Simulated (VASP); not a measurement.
# MnO: hyperfine tensors, by functional and GGA

MnO, Fm-3m (no. 225), 2 atoms in the cell.

| Functional | GGA | LASPH | Contact coupling of O (MHz) | Contact coupling of Mn (MHz) |
|---|---|---|---|---|
| LDA | CA | T | -56.2 | -79.6 |
| PBE | PE | T | -58.5 | -92.8 |
| PBEsol | PS | T | -58.3 | -91.3 |
| RPBE | RP | T | -57.6 | -88.6 |
| r2SCAN | default | T | -59.8 | -101.5 |
| SCAN | default | T | -60.3 | -95.0 |
| TPSS | default | T | -59.9 | -100.5 |
| PBE | PE | F | -58.5 | -92.8 |

Limits: The run is of a ferromagnetic state, which has no gap here; the crystal's own order may differ; these potentials hold the 3s shell of Mn in the core; contact fields depend strongly on where it sits.

## Input of the first row

INCAR:
```
ALGO = Normal ; EDIFF = 1E-7
ENCUT = 600 ; GGA = CA
ISMEAR = 0 ; ISPIN = 2
KPAR = 2 ; LASPH = T
LCHARG = F ; LHYPERFINE = T
LMAXMIX = 4 ; LORBIT = 11
LREAL = F ; LWAVE = F
MAGMOM = 4 0 ; NELM = 120
NGYROMAG = 10.5291 -5.7742 ; PREC = Accurate
SIGMA = 0.02
```

KPOINTS:
```
k-points
0
Gamma
  9 9 9
```

POSCAR:
```
MnO
1.0
    0.0000000000      2.2239077028      2.2239077028
    2.2239077028      0.0000000000      2.2239077028
    2.2239077028      2.2239077028      0.0000000000
Mn O
1 1
Direct
    0.0000000000      0.0000000000      0.0000000000
    0.5000000000      0.5000000000      0.5000000000
```

Commands:
```
cat potpaw_LDA.64/Mn_pv/POTCAR potpaw_LDA.64/O/POTCAR > POTCAR
mpirun -np 2 vasp_std > vasp.out
```

Changes of the last row against the first:
```
- GGA = CA
- LASPH = True
+ GGA = PE
+ LASPH = False
- cat potpaw_LDA.64/Mn_pv/POTCAR potpaw_LDA.64/O/POTCAR > POTCAR
+ cat potpaw_PBE.64/Mn_pv/POTCAR potpaw_PBE.64/O/POTCAR > POTCAR
```

VASP 6.6.1 took 28 s on 2 cores (Intel Xeon 6975P-C (Granite Rapids)), a shared host.
